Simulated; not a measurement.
BaO: from a first guess to the relaxed wurtzite type

First guess:

```yaml
crystal:
  lattice:
    - [4.06109, 0.00000, 0.00000]
    - [-2.03054, 3.51701, 0.00000]
    - [0.00000, 0.00000, 6.61958]
  atoms:
    - { symbol: Ba, position: [0.33333, 0.66667, 0.00000] }
    - { symbol: Ba, position: [0.66667, 0.33333, 0.50000] }
    - { symbol: O, position: [0.33333, 0.66667, 0.37600] }
    - { symbol: O, position: [0.66667, 0.33333, 0.87600] }
```

Method: DFT, PBE, PAW with the program's default frozen-core files, scalar-relativistic.

Cell and atoms relax within the symmetry of the start on a 10×10×6 k mesh with 0.05 eV Fermi–Dirac smearing.

The start is built from a prototype, known or not as a phase of this compound; the cutoff is 420 eV.

Spin–orbit coupling is left out, though it moves levels of the heavy atoms by tenths of an eV or more.

(1) What is the pressure of the first guess?

(2) What does it relax to?

(3) How much energy does the relaxation release?

Answers

(1) 7.20 GPa.

(2) a = 4.327 Å, b = 4.327 Å, c = 6.495 Å, α = 90.00°, β = 90.00°, γ = 120.00° (conventional cell), 26.33 Å³ per atom:
```xyz
4
Lattice="4.3272 0.0000 0.0000 -2.1636 3.7475 0.0000 0.0000 0.0000 6.4954" Properties=species:S:1:pos:R:3 pbc="T T T"
Ba    0.0000    2.4983   -0.0725
Ba    2.1636    1.2492    3.1752
O     0.0000    2.4983    2.5147
O     2.1636    1.2492    5.7624
```

(3) 65 meV/atom.

Cost: the run behind this (4 atoms in its input) took 2 min of wall time on one thread of Arm Neoverse V1, with a peak memory of 0.41 GiB. The command was `dft run input.yaml --threads 1 --pin off --max-ram 3072MiB --backend cpu --events-out ev --progress --plain --runs-dir out`. The host was shared, and the program was a development build.
